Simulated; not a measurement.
# TaTe: single point with PBE

Crystal: TaTe.

```
Ta Te
1.0
     3.61695    0.00000    0.00000
     0.00000    3.61695    0.00000
     0.00000    0.00000    3.61695
Ta Te
1 1
Direct
  0.00000 0.00000 0.00000
  0.50000 0.50000 0.50000
```

The cell was built by a generator and needn't be a form met in nature.

```yaml
Program: an electronic-structure code
Task: single point
Functional: PBE
Potentials_or_basis: built-in PAW
Cutoff: "420 eV (not typed: the program's choice for these potentials)"
k_mesh: 7 × 7 × 7
Occupations: gaussian, width 0.027 eV
Spin: no spin polarisation
```

```yaml
Pressure: -16.5 GPa
Band_gap_on_the_k_mesh: none (metal or under the smearing width)
```

Levels at points of the mesh, in eV from the Fermi level:
```tsv
k point	band 11	band 12	band 13	band 14	band 15	band 16	band 17	band 18
(0.00, 0.00, 0.00)	-2.26	-2.26	-1.61	-1.61	-1.61	0.43	1.02	1.02
```

Wall time 1.5 s on 2 threads of Intel(R) Xeon(R) Processor @ 2.70GHz, with other jobs on the host, peak memory 0.34 GiB.

Caveat: so large a pressure means that the cell lies far from this level's equilibrium, or that cutoff or potentials fall short. The run has no spin-orbit coupling, so splittings on Ta, Te are missing.
